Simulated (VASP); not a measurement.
# CdS: G0W0 on PBE

CdS, P6_3mc (no. 186), 4 atoms in the cell. PBE, GW; PAW potentials Cd_GW, S_GW (PBE set).

GW scheme: G0W0; Iterations: 1; Orbital cutoff (eV): 300; Response cutoff (eV): 100; Empty bands, in units of the plane waves under the response cutoff: 1.5; Frequency points: 48.

## Input

INCAR.step1:
```
SYSTEM = CdS
ALGO = Normal ; EDIFF = 1E-8
ENCUT = 300 ; GGA = PE
ISMEAR = 0 ; KPAR = 2
LASPH = .TRUE. ; LCHARG = .FALSE.
LREAL = .FALSE. ; LWAVE = .TRUE.
NELM = 150 ; PREC = Accurate
SIGMA = 0.05
```

INCAR.step2, as INCAR.step1 but for:
```
- ALGO = Normal
- NELM = 150
+ ALGO = Exact
+ ISTART = 1
+ LOPTICS = .TRUE.
+ NBANDS = 360
+ NELM = 1
```

INCAR.step3:
```
SYSTEM = CdS
ALGO = EVGW0 ; ENCUT = 300
ENCUTGW = 100 ; GGA = PE
ISMEAR = 0 ; ISTART = 1
KPAR = 2 ; LASPH = .TRUE.
LCHARG = .FALSE. ; LREAL = .FALSE.
LWAVE = .FALSE. ; NBANDS = 360
NBANDSGW = 22 ; NELMGW = 1
NOMEGA = 48 ; PREC = Accurate
PRECFOCK = Normal ; SIGMA = 0.05
```

KPOINTS:
```
k-points
0
Gamma
  3 3 2
```

POSCAR:
```
CdS
1.0
    4.1500000000      0.0000000000      0.0000000000
   -2.0750000000      3.5940054257      0.0000000000
    0.0000000000      0.0000000000      6.7370000000
Cd S
2 2
Direct
    0.6666666667      0.3333333333      0.5000000000
    0.3333333333      0.6666666667      0.0000000000
    0.6666666667      0.3333333333      0.8750000000
    0.3333333333      0.6666666667      0.3750000000
```

Commands (each step's output is kept before the next begins):
```
cat potpaw_PBE.64/Cd_GW/POTCAR potpaw_PBE.64/S_GW/POTCAR > POTCAR
cp INCAR.step1 INCAR
mpirun -np 4 vasp_std > vasp.out
cp INCAR.step2 INCAR
mpirun -np 4 vasp_std > vasp.out
cp INCAR.step3 INCAR
mpirun -np 4 vasp_std > vasp.out
```

## Result

- Quasiparticle gap on the mesh (eV): 1.87
- Gap of the starting point on the mesh (eV): 1.17
- Quasiparticle gap at the zone centre (eV): 1.87
- Starting gap at the zone centre (eV): 1.17
- Correction of the gap between the band edges on the mesh (eV): 0.70
- Shift of the valence top (eV): -0.60
- Shift of the conduction bottom (eV): 0.10
- Z of the valence top at the zone centre: 0.73

Levels near the gap:

| k point | band | start (eV) | quasiparticle (eV) |
|---|---|---|---|
| 0 0 0 | 15 | 1.81 | 1.15 |
| 0 0 0 | 16 | 2.52 | 1.95 |
| 0 0 0 | 17 | 2.57 | 1.97 |
| 0 0 0 | 18 | 2.57 | 1.97 |
| 0 0 0 | 19 | 3.74 | 3.84 |
| 0 0 0 | 20 | 5.33 | 5.53 |
| 0 0 0 | 21 | 9.01 | 9.28 |
| 0 0 0 | 22 | 9.01 | 9.28 |

Limits: odd meshes miss points of the zone boundary, so the band edges on them can be other ones than on even meshes.

VASP 6.6.1 took 201 s on 4 cores (AMD EPYC 7R43 (Zen 3)), a shared host.
